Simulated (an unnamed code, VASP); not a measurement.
Two plane-wave programs on Mg3Sb2

```
CELL_PARAMETERS angstrom
5.29283 0.00000 0.00000
0.00000 5.29283 0.00000
0.00000 0.00000 5.29283
ATOMIC_POSITIONS crystal
Mg 0.00000 0.50000 0.50000
Mg 0.50000 0.00000 0.50000
Mg 0.50000 0.50000 0.00000
Sb 0.50000 0.50000 0.50000
Sb 0.00000 0.00000 0.00000
```

Alike in both runs: functional PBE; k mesh 4 × 4 × 4; occupations gaussian, width 0.1 eV; no spin polarisation.

The unnamed code relaxed the structure, and its values are those at the end. VASP's run is a single point on that final structure, the one shown.

```csv
,VASP,unnamed code
version,VASP 6.6.1,unnamed code
potentials or method,"VASP PAW PBE potentials, release 64 (Mg, Sb)","scalar-relativistic, plane waves, PAW"
plane-wave cutoff (eV),520,420
valence electrons in the cell,16,60
```

The unnamed code gave:

```
gap on the k mesh at the Fermi level (eV) : none
pressure (GPa)                            : 0.0
```

Task: Which values does VASP return?

Result: gap on the k mesh at the Fermi level (eV): none; pressure (GPa): 0.1.

A gap of «none» marks a metal or a gap that the smearing closes. The two sets of potentials don't hold the same shells in valence.

Spin-orbit coupling is left out, which matters for the levels of Sb.

Run times:

|  | unnamed code | VASP |
| --- | --- | --- |
| wall time | 19 s | not given |
| run on | 1 thread | 1 core |
| processor | Arm Neoverse V1 | AMD EPYC 7R13 (Zen 3) |
| launch command | `dft run input.yaml --threads 1 --pin off --max-ram 2048MiB --backend cpu --events-out ev --progress --plain --runs-dir out` | `mpirun -np 1 vasp_std > vasp.out` |

Each time is that of a single run on a host shared with other jobs, which can slow it. The unnamed code's time covers its whole relaxation, of 5 steps. The unnamed code was a development build. These times show the scale of the cost.
